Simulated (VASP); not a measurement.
# Settings for CdSe: electron localisation function

CdSe, P6_3mc (no. 186), 4 atoms in the cell. R2SCAN, electron localisation function; PAW potentials Cd, Se (PBE set). VASP 6.6.1.

Wanted: ELF at bond middles within 0.01 by Fourier interpolation.

POSCAR:
```
CdSe
1.0
    4.3000000000      0.0000000000      0.0000000000
   -2.1500000000      3.7239092363      0.0000000000
    0.0000000000      0.0000000000      7.0200000000
Cd Se
2 2
Direct
    0.6666666667      0.3333333333      0.5000000000
    0.3333333333      0.6666666667      0.0000000000
    0.6666666667      0.3333333333      0.8850000000
    0.3333333333      0.6666666667      0.3850000000
```

The series start from Cutoff ENCUT (eV): 500; k mesh: 6 × 6 × 3; PREC: Accurate; SCF threshold EDIFF (eV): 1e-6. Each series keeps the choices made before it, and each single choice may use up half of a tolerance.

## Cutoff ENCUT (eV)

| Cutoff ENCUT (eV) | ELF at bond middles, largest deviation (by Fourier interpolation) | SCF iterations |
|---|---|---|
| 300 | 0.012 | 24 |
| 400 | 0.003 | 24 |
| 500 | 0.003 | 27 |
| 700 (reference) | 0.000 | 25 |

## k mesh

| k mesh | ELF at bond middles, largest deviation (by Fourier interpolation) | SCF iterations |
|---|---|---|
| 3 × 3 × 2 | 0.003 | 24 |
| 4 × 4 × 2 | 0.001 | 24 |
| 6 × 6 × 3 | 0.000 | 24 |
| 8 × 8 × 4 | 0.000 | 24 |
| 10 × 10 × 6 (reference) | 0.000 | 24 |

## PREC

| PREC | ELF at bond middles, largest deviation (by Fourier interpolation) | SCF iterations | Time (s) |
|---|---|---|---|
| Normal | 0.000 | 26 | 14 |
| Accurate (reference) | 0.000 | 24 | 17 |

## SCF threshold EDIFF (eV)

| SCF threshold EDIFF (eV) | ELF at bond middles, largest deviation (by Fourier interpolation) | SCF iterations | Time (s) |
|---|---|---|---|
| 0.001 | 0.000 | 20 | 11 |
| 0.0001 | 0.000 | 20 | 11 |
| 1e-6 (reference) | 0.000 | 26 | 14 |

## Question

The rows run from the loosest to the tightest. For each series: choose the loosest value from which every tighter one stays within half of the tolerance.

## Answer

- Cutoff ENCUT (eV): 400
- k mesh: 3 × 3 × 2
- PREC: Normal
- SCF threshold EDIFF (eV): 0.001

## All choices together

| Input | ELF at bond middles, largest deviation (by Fourier interpolation) | Time (s) |
|---|---|---|
| program defaults, k points 0.5 per Å apart (naive) | 0.002 | 6.6 |
| chosen settings | 0.000 | 11 |
| reference settings throughout | 0.000 | 225 |

The tolerance is met.

Values of the reference run: ELF at bond middles: 0.4155 by Fourier interpolation.

## The input

INCAR:
```
PREC = Normal ; ENCUT = 400
EDIFF = 0.001 ; ISMEAR = 0
SIGMA = 0.02 ; LASPH = T
LREAL = F ; ALGO = Normal
NELM = 120 ; LWAVE = F
LCHARG = F ; NBANDS = 26
METAGGA = R2SCAN ; LMIXTAU = T
LELF = T ; NPAR = 1
```

KPOINTS:
```
Automatic mesh
0
Gamma
  3 3 2
  0 0 0
```

Commands:
```
cat potpaw_PBE.64/Cd/POTCAR potpaw_PBE.64/Se/POTCAR > POTCAR
mpirun -np 4 vasp_std > vasp.out
```

The naive input happens to agree within the tolerance here, in 6.6 s.

The chosen input took VASP 6.6.1 11 s on 4 cores (Intel Xeon Platinum 8488C (Sapphire Rapids)), a shared host.

## An input that fails: ELF asked in a non-collinear run

It ends without the result that was asked for.

Changes against the starting input:
```
- NBANDS = 26
+ LNONCOLLINEAR = True
+ MAGMOM = 12*0
- vasp_std
+ vasp_ncl
```
